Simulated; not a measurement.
The structure comes from a relaxation in the same program, started in the fluorite type, and has space group Fm-3m. Whether it is a known phase or the ground state wasn't checked.

Te2Ru: DFT, PBE, all-electron LAPW, scalar-relativistic.

Command: `dft run input.yaml --threads 1 --pin off --max-ram 3072MiB --backend cpu --events-out ev --progress --plain --runs-dir out` The run took about 56 s on 1 thread of a shared machine.

```yaml
crystal:
  lattice:
    - [0.0, 3.2678120584, 3.2678120584]
    - [3.2678120584, 0.0, 3.2678120584]
    - [3.2678120584, 3.2678120584, 0.0]
  atoms:
    - { symbol: Ru, position: [0.0, 0.0, 0.0] }
    - { symbol: Te, position: [0.25, 0.25, 0.25] }
    - { symbol: Te, position: [0.75, 0.75, 0.75] }
kpoints:
  mp_grid: { grid: [10, 10, 10] }
  band_path:
    path:
      - [0.0, 0.0, 0.0]
      - [0.5, 0.0, 0.5]
      - [0.625, 0.25, 0.625]
      - [0.375, 0.375, 0.75]
      - [0.0, 0.0, 0.0]
      - [0.5, 0.5, 0.5]
      - [0.5, 0.25, 0.75]
      - [0.5, 0.0, 0.5]
    npoints: 8
scf:
  occupations: { method: fermi_dirac, width: 0.03 }
hamiltonian:
  xc: pbe
  pseudopotentials: { kind: all_electron, lapw: { basis_error: 0.001 } }
output:
  forces: true
  stress: true
  eigenvalues: true
  populations: true
  dos: { projected: true, de: 0.2, e_range: [-14, 8] }
```

Output:

```
Ru: projections on atomic orbitals take those of the free atom 1s2 2s2 2p6 3s2 3p6 3d10 4s2 4p6 4d7 5s1, of charge +0.00 (hamiltonian.pseudopotentials.projection_atoms)
Te: projections on atomic orbitals take those of the free atom 1s2 2s2 2p6 3s2 3p6 3d10 4s2 4p6 4d10 5s2 5p4, of charge +0.00 (hamiltonian.pseudopotentials.projection_atoms)
LAPW: plane waves up to 7.983 Å⁻¹, error target 1.0e-3 eV per atom; small_component_spin mean_spin; Ru in spheres of 1.417 Å, 26 of its electrons in bands, Dirac shells []; Te in spheres of 1.413 Å, 24 of its electrons in bands, Dirac shells []
Engine: dft
Pseudopotentials: kind: all_electron
Pseudopotential: Ru, LAPW, valence charge 26, Koelling and Harmon's equation, gaussian nucleus
Pseudopotential: Te, LAPW, valence charge 24, Koelling and Harmon's equation, gaussian nucleus
Functional definition: PBE
  parameter kappa = 0.804
  parameter beta = 0.06672455060314922
  exchange = pbe_x(kappa = kappa, mu = beta*pi^2/3)
  correlation = pbe_c(beta = beta)
Crystal: 3 atoms, lattice volume = 69.791 Å³
Basis set: ecut = 242.80157181510253 eV, 609 PW (Γ), exchange–correlation at level 2
Bands: 45, of which v1, the nominal top of the filled ones, is band 37 counted from 1 (36 counted from 0)
Symmetry: 48 space group operations
Space group: Fm-3m (ITA 225), of the structure as read, at distance tolerance 4.1e-5 Å
k-points: 47 of 1000
Non-local potential: Ru, projectors of the file, none
Non-local potential: Te, projectors of the file, none
Initial density: superposition of atomic densities (chi_scale 0.1, normalization cell, long waves kept (reshape's long-wave potential 0.00 eV rms))
Initial wavefunctions: plane waves of lowest kinetic energy (no species holds an atomic orbital)
Functional: x = pbe(κ = 0.804, μ = 0.2195149727645171), c = pbe(β = 0.06672455060314922)
iter 1 solved again at ethr=6.86e-4 eV; its pass at ethr=1.00e-1 eV (dr2=5.08e-1 eV) is discarded
SCF iter   1: F=—  HF=-493064.233806 eV  |F-HF|=—  |Δ(HF+E_count)|=         —  Δρ=2.25e-2  dr2=5.08e-1  ethr=6.86e-4  ⟨swp⟩=2.3  Hψ=13628  notcnv=0
preconditioner: auto → LDOS  [metal: Δε(μ)=0.048 eV  Ē_g=9.661 eV  σ=0.030 eV  W_gap=0.35  n_scr=26 (ndim 8)  ℏωp=19.9 eV  f_vac=0.062  D(μ)=1.69/eV (n_scr^D=14)  β→1.0]
iter 2 solved again at ethr=7.19e-6 eV; its pass at ethr=6.86e-4 eV (dr2=5.32e-3 eV) is discarded
SCF iter   2: F=—  HF=-493064.056008 eV  |F-HF|=—  |Δ(HF+E_count)|=   1.78e-1  Δρ=3.14e-3  dr2=5.27e-3  ethr=7.19e-6  ⟨swp⟩=2.0  Hψ=10979  notcnv=0
SCF iter   3: F=—  HF=-493064.012948 eV  |F-HF|=—  |Δ(HF+E_count)|=   4.31e-2  Δρ=3.04e-3  dr2=1.06e-2  ethr=7.12e-6  ⟨swp⟩=3.0  Hψ=7015  notcnv=0
SCF iter   4: F=—  HF=-493064.002200 eV  |F-HF|=—  |Δ(HF+E_count)|=         —  Δρ=1.04e-3  dr2=1.23e-3  ethr=7.12e-6  ⟨swp⟩=2.0  Hψ=6171  notcnv=0
the basis was enlarged: its passes take 542.4 KiB over the memory plan, 1 of 1 planned eigensolver slots
SCF iter   5: F=—  HF=-493064.000988 eV  |F-HF|=—  |Δ(HF+E_count)|=   1.21e-3  Δρ=9.02e-5  dr2=5.58e-6  ethr=1.66e-6  ⟨swp⟩=2.0  Hψ=6177  notcnv=0
SCF iter   6: F=—  HF=-493064.000930 eV  |F-HF|=—  |Δ(HF+E_count)|=   5.79e-5  Δρ=2.55e-5  dr2=5.21e-7  ethr=7.55e-9  ⟨swp⟩=2.8  Hψ=6274  notcnv=0
SCF iter   7: F=-493064.000931 eV  HF=-493064.000931 eV  |F-HF|=5.91e-8  |Δ(HF+E_count)|=   9.04e-7  Δρ=6.02e-6  dr2=3.03e-8  ethr=7.04e-10  ⟨swp⟩=3.0  Hψ=6595  notcnv=0
SCF 1 converged in 7 iterations: F = -493064.000931 eV  dr2 = 3.03e-8
NSCF: frozen V_eff on 57 k-points
SCF converged after 7 iterations
Free energy (F): -493064.000931 eV
Harris-Foulkes:  -493064.000931 eV  (|F-HF|=5.91e-8)
Internal energy: -493063.996356 eV  (E = F + TS)
E sigma→0 (E₀):  -493063.998644 eV
Entropy (-TS):   -0.004575 eV (-1.525 meV/atom)
Fermi energy:    16.570245 eV
--- Per-component energies (eV) ---
  E_band       = -4684.567013
  E_kinetic    = 518720.508589
  E_xc         = -13225.968342
  E_electrostatic = -998558.536603  (all electrons and nuclei)
  E_smearing   = -0.004575  (= −TS)
  E_closure    = 0.000000  (closes the sum)
  E_atoms      = -493048.415465  (free atoms, spherical and without spin; not in F)
  Σ components = -493064.000931   (vs F -493064.000931, Δ=0.00e0)
  Basis errors (estimates in eV, not in F): energy 3.6e-4 per atom: plane waves 3.2e-4 (1.8e-4 summed), levels above the bands 4.4e-106, relativity 7.4e-8, radial functions 4.2e-5, core shells 1.8e-7; eigenvalues (radial functions only) 1.2e-6; not estimated: angular momenta, meshes, grids; target (lapw.basis_error) 1.0e-3; muffin-tin radii Ru 1.417 Å, Te 1.413 Å
--- Forces (eV/Å), atoms counted from 1 ---
  atom   1  Ru    -0.00000000    -0.00000000    -0.00000000
  atom   2  Te    -0.00000000     0.00000000     0.00000000
  atom   3  Te    -0.00000000    -0.00000000    -0.00000000
  max |Σ_I F_I| component: 2.02e-18 eV/Å
--- Stress (GPa, compression-positive) ---
        0.001720       0.000000       0.000000
        0.000000       0.001720       0.000000
        0.000000       0.000000       0.001720
  P = ⅓ Tr σ = 0.0017 GPa (0.017 kbar)
--- Band table (eV; the first three rows and the last of 47) ---
  k-point 0: bands = ["-252.6551", "-252.6551", "-252.6551", "-252.5995", "-252.5995", "-143.7768", "-143.7768", "-93.8177", "-93.8177", "-93.8177", "-93.8172", "-93.8172", "-93.8172", "-55.8513", "-25.8893", "-25.8893", "-25.8893", "-21.1860", "-21.1860", "-21.1546", "-21.1546", "-21.1546", "-21.1359", "-21.1359", "-21.1359", "-21.1125", "-21.1125", "2.2626", "7.2806", "11.0625", "11.0625", "11.0625", "14.6211", "14.6211", "16.4838", "16.4838", "16.4838", "18.0710", "18.0710", "18.0710", "19.5510", "19.5510", "19.5510", "21.6120", "23.1427"]
  k-point 1: bands = ["-252.6551", "-252.6551", "-252.6551", "-252.5995", "-252.5995", "-143.7768", "-143.7768", "-93.8177", "-93.8177", "-93.8177", "-93.8172", "-93.8172", "-93.8172", "-55.8513", "-25.8893", "-25.8893", "-25.8893", "-21.1841", "-21.1841", "-21.1549", "-21.1542", "-21.1542", "-21.1363", "-21.1363", "-21.1360", "-21.1143", "-21.1143", "2.3530", "7.0133", "11.1229", "11.1229", "11.3983", "14.4735", "14.4735", "15.9004", "16.3970", "16.3970", "17.6629", "17.9656", "17.9656", "19.9125", "19.9125", "20.0307", "22.1426", "23.6655"]
  k-point 2: bands = ["-252.6551", "-252.6551", "-252.6551", "-252.5995", "-252.5995", "-143.7768", "-143.7768", "-93.8176", "-93.8176", "-93.8176", "-93.8172", "-93.8172", "-93.8172", "-55.8513", "-25.8892", "-25.8892", "-25.8892", "-21.1789", "-21.1789", "-21.1552", "-21.1531", "-21.1531", "-21.1377", "-21.1377", "-21.1370", "-21.1195", "-21.1195", "2.6183", "6.4049", "11.2937", "11.2937", "12.1683", "14.1553", "14.1553", "14.7840", "16.0256", "16.0256", "17.0864", "17.9507", "17.9507", "20.5835", "20.7157", "20.7157", "23.4240", "24.5778"]
  k-point 46: bands = ["-252.6551", "-252.6551", "-252.6551", "-252.5995", "-252.5995", "-143.7768", "-143.7768", "-93.8177", "-93.8177", "-93.8175", "-93.8173", "-93.8171", "-93.8171", "-55.8512", "-25.8890", "-25.8889", "-25.8887", "-21.1734", "-21.1662", "-21.1562", "-21.1500", "-21.1464", "-21.1456", "-21.1430", "-21.1390", "-21.1323", "-21.1246", "4.3959", "4.7612", "9.7756", "10.4376", "12.4634", "13.2737", "13.8969", "14.9201", "15.3585", "16.5303", "17.2965", "18.3929", "20.1893", "20.2369", "21.6812", "23.9826", "24.6677", "26.6401"]
--- Löwdin populations: 3 sites ---
  site symbol       q [e]
     0     Ru     44.1591
     1     Te     51.7806
     2     Te     51.7806
  spilling = 0.001889 (of n_electrons = 148.000000)
```

populations.tsv:

```
# site	symbol	l	j	q
# orbitals = lowdin
# n_electrons = 148.000000
# spilling = 0.001889
# projection_atom_Ru: 1s2 2s2 2p6 3s2 3p6 3d10 4s2 4p6 4d7 5s1
# projection_atom_Te: 1s2 2s2 2p6 3s2 3p6 3d10 4s2 4p6 4d10 5s2 5p4
0	Ru	0_1S	-	1.999999
0	Ru	0_2S	-	1.999945
0	Ru	0_3S	-	1.999068
0	Ru	0_4S	-	1.982537
0	Ru	0_5S	-	0.594660
0	Ru	1_2P	-	6.000000
0	Ru	1_3P	-	5.999987
0	Ru	1_4P	-	5.997973
0	Ru	2_3D	-	9.999993
0	Ru	2_4D	-	7.584965
1	Te	0_1S	-	1.999999
1	Te	0_2S	-	1.999978
1	Te	0_3S	-	1.999678
1	Te	0_4S	-	1.995899
1	Te	0_5S	-	1.862838
1	Te	1_2P	-	6.000000
1	Te	1_3P	-	5.999979
1	Te	1_4P	-	5.997885
1	Te	1_5P	-	3.925443
1	Te	2_3D	-	10.000000
1	Te	2_4D	-	9.998922
2	Te	0_1S	-	1.999999
2	Te	0_2S	-	1.999978
2	Te	0_3S	-	1.999678
2	Te	0_4S	-	1.995899
2	Te	0_5S	-	1.862838
2	Te	1_2P	-	6.000000
2	Te	1_3P	-	5.999979
2	Te	1_4P	-	5.997885
2	Te	1_5P	-	3.925443
2	Te	2_3D	-	10.000000
2	Te	2_4D	-	9.998922
```
